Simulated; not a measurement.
## C started on a F site in rocksalt NaF, 64 atoms, charge −1

All numbers come from an electronic-structure code (PAW, plane waves, no spin–orbit coupling) at the single k point (¼, ¼, ¼) without its symmetry partners. The atoms were relaxed with PBEsol in a fixed cell; other functionals are single points on those atoms unless said otherwise. The valence top and gap of the host come from its small cell on a dense mesh, with the band extrema sought between the mesh points, lined up by the mean potential, PBEsol gap 6.20 eV, HSE06 gap 8.50 eV. The charge correction uses an assumed dielectric constant of 5.1.

Cell: a = 9.260 Å, b = 9.260 Å, c = 9.260 Å, α = 90.00°, β = 90.00°, γ = 90.00°.

Nearest atoms after relaxation, from the placed atom (for vacancies from the middle of the vacant sites): Na at 2.37 Å, Na at 2.37 Å, Na at 2.37 Å, Na at 2.37 Å, Na at 2.37 Å, Na at 2.37 Å, F at 3.34 Å, F at 3.34 Å.

Chemical potentials μ are those of reference phases of the elements at zero temperature by the same functional (the usual solids, diamond for C, grey Sn, and the molecules H2, N2, O2, F2, Cl2, Br2 and S8).

| functional | E(defect) − E(host) − Σ nμ + q·E_VBM (eV) | monopole (eV) | alignment (eV) | formation energy at E_F = VBM (eV) | moment (μB) | wall time, shared host |
| --- | --- | --- | --- | --- | --- | --- |
| PBEsol | 16.35 | 0.43 | 0.05 | 16.83 | 2.0 | 7.9 s on NVIDIA GB300 (relaxation) |

Estimate the formation energy and moment that HSE06 gives on these atoms.

18.49 eV at E_F = VBM (17.99 eV before the monopole term 0.43 eV and the alignment 0.07 eV), moment 2.0 μB.

How does the monopole term follow by hand for this cubic cell?

q²·α·e²/(4πε₀)/(2εL) with the Madelung constant α = 2.837 and e²/4πε₀ = 14.40 eV·Å: 1 × 2.837 × 14.40 / (2 × 5.1 × 9.260) = 0.43 eV.

HSE06 one-electron levels near the gap (the ten most localised at most), from the host's valence top, not corrected for the charge's images:

| level (eV) | spin | filling | atoms sharing it | element of the atom with most weight |
| --- | --- | --- | --- | --- |
| 5.20 | up | 1.00 | 1.8 | C |
| 5.20 | up | 1.00 | 1.8 | C |
| 6.30 | up | 1.00 | 2.0 | C |
| 6.98 | down | 1.00 | 2.3 | C |

All elements are taken at their own reference at once; growth conditions shift these energies, within the limits that competing phases set.

One k point and a cell of this size can leave errors of several tenths of an eV in such numbers.
